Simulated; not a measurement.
Two states of NiF₂

```
CELL_PARAMETERS angstrom
4.73253 0.00000 0.00000
0.00000 4.73253 0.00000
0.00000 0.00000 3.11094
ATOMIC_POSITIONS crystal
Ni 0.00000 0.00000 0.00000
Ni 0.50000 0.50000 0.50000
F 0.30400 0.30400 0.00000
F 0.69600 0.69600 0.00000
F 0.80400 0.19600 0.50000
F 0.19600 0.80400 0.50000
```

The numbers come from plane-wave PAW DFT: PBEsol, with U_eff = 1.67 eV on Ni d (all-electron-ortho-atomic projectors), 420 eV, 5×5×8 Γ-centred k points, fermi-dirac occupations (width 0.0581 eV). Nothing was relaxed.

State A: Ni1 up, Ni2 up (collinear spin). State B: Ni1 up, Ni2 down (collinear spin).

Task: Compare the two self-consistent states.

Result: State B is lower by 14.9 meV an atom at zero smearing.

```json
{"state": "A", "free energy (meV/atom)": "14.9", "largest moment in a small sphere (μB)": "1.70", "net moment (μB/cell)": "4.00", "gap on mesh (eV)": "1.74", "pressure (GPa)": "-5.7", "largest force (eV/Å)": "0.08"}
{"state": "B", "free energy (meV/atom)": "0.0", "largest moment in a small sphere (μB)": "1.66", "net moment (μB/cell)": "0.00", "gap on mesh (eV)": "2.32", "pressure (GPa)": "-6.3", "largest force (eV/Å)": "0.05"}
```

Origin: a known structure type with other elements, at an estimated volume, so it need not be a known compound. Caveats: gaps of Fe, Co and Ni magnets come out low on these datasets; an odd or shifted mesh can miss the band edges, so this level's true gap may be smaller.

Of two timed runs behind this (inputs of 6 atoms), the shorter needed 53 s of wall time and the longer 70 s, on one thread (processor not recorded). The program was a development build.
